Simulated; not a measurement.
What DFT gives for BaZn

```
CELL_PARAMETERS angstrom
0.06867 3.04166 3.04970
3.10573 0.04407 3.07430
3.07100 3.03153 0.07880
ATOMIC_POSITIONS crystal
Zn 0.44991 0.50187 0.45627
Ba 0.04779 0.93358 0.98550
```

Level: PBEsol, spin-orbit coupling; 420 eV; 5×5×5 (shifted by 0.5, 0, 0.5 steps) mesh; fermi-dirac occupations (width 0.1 eV); the program, fixed geometry.

The state carries no moments; the state need not be the lowest.

Q: What is the formation energy?

A: 0.54 eV an atom against the elements' usual phases (free molecules for gases, crystals otherwise, with no correction for O₂ or N₂), so at this geometry it isn't bound against them. Relaxing would lower it.

Q: How is the charge shared?

A: Bader charges in e: Ba +0.73, Zn -0.73. In the mean Ba gives up most and Zn takes most.

Q: Is the cell too large or too small?

A: The pressure is 12.4 GPa (compression positive), so with the atoms held at these fractions the cell would first expand; the forces are large, so a full relaxation may end otherwise. The principal stresses 8.6, 10.5, 18.1 GPa differ, so its shape would change too.

Q: What happens at the Fermi level?

A: It is a metal, with about 2 states/eV a cell as the mean within 0.25 eV of the Fermi level.

Q: Where is the largest force?

A: The largest is on Zn1 (and as large on other atoms): 1.67 eV/Å, components (-0.22, 1.63, 0.25). It makes 165° with the line to a nearest neighbour, Ba2 at 2.64 Å, pointing away from it.

Origin: a known structure type with other elements, at an estimated volume, so it need not be a known compound. Caveats: the k mesh is coarse if the cell is a metal; atoms or cell far from equilibrium.

Run time: the run behind this (2 atoms in its input) needed 30 s of wall time on 2 threads (processor not recorded). The program was a development build.
